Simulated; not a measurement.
Level of theory: DFT PBE, scalar-relativistic, plane waves, PAW. Several structures of Mg3BeS were relaxed, and the powder pattern of one of them was computed from 10° to 70° in 2θ (λ = 1.5406 Å; lines under 1 % are left out).

Cu Kα1 powder pattern (kinematic, no thermal factors).
2θ (°) (relative intensity): 12.26 (5), 24.67 (2), 26.01 (37), 28.85 (6), 36.16 (100), 37.38 (2), 45.88 (40), 46.11 (7), 50.59 (7), 52.78 (1), 53.50 (4), 57.75 (6), 59.77 (21), 60.61 (3), 67.08 (2)

Task: Which structure gives it?
A.

```cif
data_structure
_symmetry_space_group_name_H-M 'P-31m'
_symmetry_Int_Tables_number 162
_cell_length_a 7.3100
_cell_length_b 7.3100
_cell_length_c 4.1895
_cell_angle_alpha 90.000
_cell_angle_beta 90.000
_cell_angle_gamma 120.000
_cell_volume 193.88
loop_
_atom_site_label
_atom_site_type_symbol
_atom_site_symmetry_multiplicity
_atom_site_Wyckoff_symbol
_atom_site_fract_x
_atom_site_fract_y
_atom_site_fract_z
_atom_site_occupancy
Mg1 Mg 6 k 0.00000 0.66488 0.75249 1
Be1 Be 2 e 0.00000 0.00000 0.25522 1
S1 S 2 d 0.66667 0.33333 0.50000 1
```

B.

```cif
data_structure
_symmetry_space_group_name_H-M 'Pm-3m'
_symmetry_Int_Tables_number 221
_cell_length_a 4.7834
_cell_length_b 4.7834
_cell_length_c 4.7834
_cell_angle_alpha 90.000
_cell_angle_beta 90.000
_cell_angle_gamma 90.000
_cell_volume 109.45
loop_
_atom_site_label
_atom_site_type_symbol
_atom_site_symmetry_multiplicity
_atom_site_Wyckoff_symbol
_atom_site_fract_x
_atom_site_fract_y
_atom_site_fract_z
_atom_site_occupancy
Mg1 Mg 3 c 0.00000 0.50000 0.50000 1
Be1 Be 1 a 0.00000 0.00000 0.00000 1
S1 S 1 b 0.50000 0.50000 0.50000 1
```

C.

```cif
data_structure
_symmetry_space_group_name_H-M 'P-6m2'
_symmetry_Int_Tables_number 187
_cell_length_a 3.9523
_cell_length_b 3.9523
_cell_length_c 7.2111
_cell_angle_alpha 90.000
_cell_angle_beta 90.000
_cell_angle_gamma 120.000
_cell_volume 97.55
loop_
_atom_site_label
_atom_site_type_symbol
_atom_site_symmetry_multiplicity
_atom_site_Wyckoff_symbol
_atom_site_fract_x
_atom_site_fract_y
_atom_site_fract_z
_atom_site_occupancy
Mg1 Mg 2 h 0.33333 0.66667 0.28676 1
Mg2 Mg 1 e 0.66667 0.33333 0.00000 1
Be1 Be 1 a 0.00000 0.00000 0.00000 1
S1 S 1 f 0.66667 0.33333 0.50000 1
```

Result: C. Its strongest line, at 2θ = 36.16°, has d = λ/(2 sin θ) = 2.482 Å and is the (1 0 2) reflection of the conventional P-6m2 cell with a = 3.952 Å, c = 7.211 Å. The others have their strongest lines at 32.5° (A); 18.5° (B).

The cells needn't be stable.
